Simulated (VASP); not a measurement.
Wanted: the native input for a VASP 6.6.1 run.

* Task: single point
* Functional: PBEsol
* Potentials or basis: VASP PAW PBE potentials, release 64 (Ga_d, P)
* Cutoff: 520 eV
* k mesh: 6 × 6 × 4
* Occupations: gaussian, width 0.1 eV
* Spin: no spin polarisation
* Dipole correction: no
* Further INCAR settings: ALGO = Fast; EDIFF = 1e-06; NBANDS = 26

The structure of GaP lies in POSCAR:

```
GaP
1.0
    3.8300000000      0.0000000000      0.0000000000
   -1.9150000000      3.3168773000      0.0000000000
    0.0000000000      0.0000000000      6.3200000000
Ga P
2 2
Direct
    0.3333333000      0.6666667000      0.0000000000
    0.6666667000      0.3333333000      0.5000000000
    0.3333333000      0.6666667000      0.3770000000
    0.6666667000      0.3333333000      0.8770000000
```

The cell was built by a generator and needn't be a form met in nature.

These files were run (other wordings do the same):

INCAR

```
ALGO = Fast
EDIFF = 1E-6
ENCUT = 520
GGA = PS
ISIF = 2
ISMEAR = 0
LASPH = T
LCHARG = T
LELF = T
LREAL = F
LVHAR = T
LWAVE = F
NBANDS = 26
NELM = 100
PREC = Accurate
SIGMA = 0.1
```

KPOINTS

```
k-points
0
Gamma
  6 6 4
```

Potentials or basis: VASP PAW PBE potentials, release 64 (Ga_d, P).

Command:

```console
$ cat potpaw_PBE.64/Ga_d/POTCAR potpaw_PBE.64/P/POTCAR > POTCAR
$ mpirun -np 1 vasp_std > vasp.out
```

Results of the run:

```yaml
Pressure: 0.1 GPa
Largest_force: 0.196 eV/Å
Band_gap_on_the_k_mesh: 1.29 eV, direct
```

Caveat: the PAW data sets were made with another functional, which shifts forces and pressure a little.

It took 43 s on 1 thread of Intel(R) Xeon(R) Platinum 8259CL CPU @ 2.50GHz (Skylake/Cascade Lake), with other jobs on the host, peak memory 0.2 GiB.
